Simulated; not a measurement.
# Calculated O-17 NMR of the central transition for WO₃ at a changed volume

Cell: an entry of the Crystallography Open Database (COD), relaxed with PBE at fixed cell and then changed (volume scaled by 1.04, ions relaxed).

```cif
data_WO3
_symmetry_space_group_name_H-M 'P4/nmm:1'
_symmetry_Int_Tables_number 129
_cell_length_a 5.6311
_cell_length_b 5.6311
_cell_length_c 3.7943
_cell_angle_alpha 90.000
_cell_angle_beta 90.000
_cell_angle_gamma 90.000
loop_
_atom_site_label
_atom_site_type_symbol
_atom_site_symmetry_multiplicity
_atom_site_Wyckoff_symbol
_atom_site_fract_x
_atom_site_fract_y
_atom_site_fract_z
W W 2 c 0.5000 0.0000 0.9795
O3 O 2 c 0.5000 0.0000 0.4997
O5 O 4 d 0.2500 0.7500 0.0000
```

One atom of each set is listed.

Computed with an electronic-structure code: DFT, PBE, plane waves and PAW, scalar-relativistic, 420 eV cutoff, Γ-centred 6×6×8 k-points, Fermi–Dirac smearing 0.02 eV.

O-17 has I = 5/2 and Q = -25.58 mb (Pyykkö 2018); at 18.8 T its Larmor frequency is ν₀ = 108.6 MHz. Only the quadrupole interaction is simulated: positions count from each site's isotropic chemical shift, and J coupling is left out, as are shift anisotropy and dipolar coupling, which fast spinning averages.

Task: Give C_Q, η, the quadrupolar product P_Q = |C_Q|(1 + η²/3)^½, the second-order isotropic shift and the breadth of the pattern (fast magic-angle spinning) for each O site.

Result: 

| site | first shell | C_Q (MHz) | η | P_Q (MHz) | δ_QIS (ppm) | breadth (kHz) |
| --- | --- | --- | --- | --- | --- | --- |
| O3 | 2 W at 1.82–1.97 Å, angle 180° | -1.26 | 0.00 | 1.26 | -0.814 | 0.189 |
| O5 | 2 W at 1.99 Å, angle 180° | -3.37 | 0.28 | 3.41 | -5.92 | 1.47 |

δ_QIS = −(ν_Q²/30ν₀²)[I(I+1) − 3/4](1 + η²/3) × 10⁶ ppm with ν_Q = 3|C_Q|/[2I(2I−1)]; it falls as 1/B₀² in ppm, and the breadth as 1/B₀ in kHz.

An axis of threefold or higher order runs through O3, so V_zz lies along it and η is zero. At O5 V_zz points along the line of its two bonds (within 5°).

Without spin–orbit coupling the gradients at and beside W can be off by some per cent, at some sites by more. With a gap of 0.4 eV on this mesh, the gradients can still move by some per cent as the k-mesh gets denser. At this changed cell the PBE pressure is -12 GPa. The database positions were far from equilibrium, so the relaxed structure may not be the compound's real one.

Run time: the run behind this (8 atoms in its input) took 31 s of wall time on one thread of Intel Xeon 6975P-C (Granite Rapids), with a peak memory of 0.59 GiB. Command: `dft run input.yaml --threads 1 --pin off --max-ram 3072MiB --backend cpu --events-out ev --progress --plain --runs-dir out`. The host was shared with other jobs. The program was a development build.
